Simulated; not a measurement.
## NaInGe₂O₆ — ²³Na nuclear quadrupole resonance

Cell: a measured structure from the Crystallography Open Database (COD), its atoms then relaxed with PBE in this cell.

Space group C2/c (No. 15); a = 10.2215, b = 9.1814, c = 5.5931 Å, β = 107.13°.

| site | Wyckoff | site symmetry | x | y | z |
| --- | --- | --- | --- | --- | --- |
| Na | 4e | 2 | 0.5000 | 0.8055 | 0.7500 |
| In | 4e | 2 | 0.5000 | 0.3978 | 0.7500 |
| Ge | 8f | 1 | 0.2924 | 0.0911 | 0.7454 |
| O9 | 8f | 1 | 0.3568 | 0.2623 | 0.8445 |
| O13 | 8f | 1 | 0.1119 | 0.0840 | 0.6447 |
| O17 | 8f | 1 | 0.3634 | 0.0283 | 0.5071 |

One atom of each set is listed; the run and its k-mesh use a cell of 20 atoms with edges of 6.87, 6.87, 5.59 Å.

Level of theory: DFT, r2SCAN, plane waves and PAW, scalar-relativistic, 500 eV cutoff, Γ-centred 4×4×4 k-points, Fermi–Dirac smearing 0.02 eV.

²³Na: I = 3/2, Q = 104.0 mb (year-2017 value). Static lattice, zero field.

Q: At which frequencies do the ²³Na NQR lines lie?

A: For I = 3/2 there is one line, ν = (|C_Q|/2)(1 + η²/3)^½.

```
site  atoms  V_zz (10²¹ V/m²)  C_Q (MHz)     η  line frequencies (MHz)
  Na      2              1.10       2.77  0.74                    1.51
```

The largest force is 0.4 eV/Å, so the atoms aren't at the calculated equilibrium and relaxing them would move these values.

Time and hardware: the run behind this (20 atoms in its input) took 2 min of wall time on one thread of Arm Neoverse V2. Launch command: `dft run input.yaml --threads 1 --pin off --max-ram 3072MiB --backend cpu --events-out ev --progress --plain --runs-dir out`. The host was shared, so the time is rough. The program was a development build.
